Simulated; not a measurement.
**LiCl: stable or not**

It was reached by relaxing an invented guess, and it needn't be the stable form of this composition.

Level of theory: DFT PBE, scalar-relativistic, plane waves, PAW. Cutoff 420 eV, Γ-centred 6×6×4 mesh (6-atom cell), Gaussian smearing of 0.02 eV, no spin polarisation.

```
CELL_PARAMETERS angstrom
3.76931 0.00000 0.00000
-1.88465 3.26432 0.00000
0.00000 0.00000 9.25195
ATOMIC_POSITIONS crystal
Li 0.00000 0.50000 0.33333
Li 0.50000 0.00000 0.00000
Li 0.50000 0.50000 0.66667
Cl 0.50000 0.50000 0.16667
Cl 0.00000 0.50000 0.83333
Cl 0.50000 0.00000 0.50000
```

Energies over the elements count from the elements' standard structures at the same level (Cl₂ as a molecule), with no fitted energy shifts.

Question: These tests were run: energy against the elements; phonons on a 2×2×1 q mesh. What do they show?

Answer:

```csv
test,result
energy against the elements,−1.819 eV/atom
phonons on a 2×2×1 q mesh,imaginary modes down to 43i cm⁻¹
```

It fails one test: phonons on a 2×2×1 q mesh. So it isn't even a local minimum.

The run for the phonons used a 6×6×4 k mesh. Another cell of LiCl relaxed alike, in Pm-3n, lies 27 meV/atom lower, so this cell isn't the stable form at this level.

Wall-clock times, where recorded: PBE single point (6 atoms), 1.4 s; PBE cell relaxation (3 runs, 6 to 12 atoms), 4.8 to 9.9 s each; PBE phonon run, 85 s. They ran on one thread of AMD EPYC 9R45 (Zen 5). This isn't a like-for-like benchmark. The hosts were shared, and the program was a development build.
